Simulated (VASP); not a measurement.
Na2S: single point with PBE

Crystal: Na2S.

```
S Na
1.0
    -3.28726    6.42775    3.24632
     3.24364   -3.39333    6.80795
     3.25056    3.23647   -0.08189
S Na
4 8
Direct
  0.00000 0.01717 0.00679
  0.98962 0.50206 0.51474
  0.47619 0.74279 0.77335
  0.50607 0.24593 0.27479
  0.12170 0.19197 0.45616
  0.10755 0.67840 0.97025
  0.61415 0.92914 0.20848
  0.61759 0.43521 0.70271
  0.37870 0.57193 0.32429
  0.37499 0.04609 0.83551
  0.88528 0.32295 0.06487
  0.86824 0.81372 0.55731
```

The cell was built by a generator and needn't be a form met in nature.

```json
{
 "Program": "VASP 6.6.1",
 "Task": "single point",
 "Functional": "PBE",
 "Potentials or basis": "VASP PAW PBE potentials, release 64 (S, Na_pv)",
 "Cutoff": "520 eV",
 "k mesh": "2 × 2 × 3",
 "Occupations": "fermi-dirac, width 0.05 eV",
 "Spin": "no spin polarisation",
 "Dipole correction": "no",
 "Further INCAR settings": "ALGO = Fast; EDIFF = 1e-06; NBANDS = 52"
}
```

```json
{
  "Pressure": "0.0 GPa",
  "Largest force": "0.563 eV/Å",
  "Band gap on the k mesh": "2.21 eV, indirect (least direct gap 2.22 eV)"
}
```

Forces in eV/Å, atoms in the order of the input:
```
S   -0.076  0.098 -0.549
S    0.040  0.085  0.228
S   -0.215  0.368  0.291
S   -0.005 -0.277 -0.095
Na  -0.085  0.071  0.090
Na  -0.059 -0.151  0.198
Na  -0.003 -0.018  0.281
Na   0.077  0.118 -0.108
Na  -0.051 -0.069 -0.390
Na   0.153 -0.231  0.250
Na   0.080 -0.099 -0.319
Na   0.144  0.107  0.124
```

Stress tensor (GPa, compression positive):
```
 0.51  0.37  0.32
 0.37  0.61  0.65
 0.32  0.65 -1.02
```

Levels at points of the mesh, in eV from the valence-band top:
```tsv
k point	band 38	band 39	band 40	band 41	band 42	band 43
(0.00, 0.00, 0.00)	-0.17	-0.05	-0.02	2.21	4.46	4.54
(0.50, 0.00, 0.00)	-0.23	-0.18	0.00	3.42	3.57	3.78
(0.00, 0.50, 0.00)	-0.22	-0.10	-0.05	3.40	3.60	5.04
(0.50, 0.50, 0.00)	-0.35	-0.22	0.00	3.89	4.11	4.17
```

Wall time 110 s on 1 thread of Intel(R) Xeon(R) 6975P-C (Granite Rapids), with other jobs on the host, peak memory 0.4 GiB.

Caveat: the k mesh is coarse (spacing up to 0.47 Å⁻¹), so the values aren't converged; an odd mesh through Γ misses points on the zone boundary, where band edges often lie.
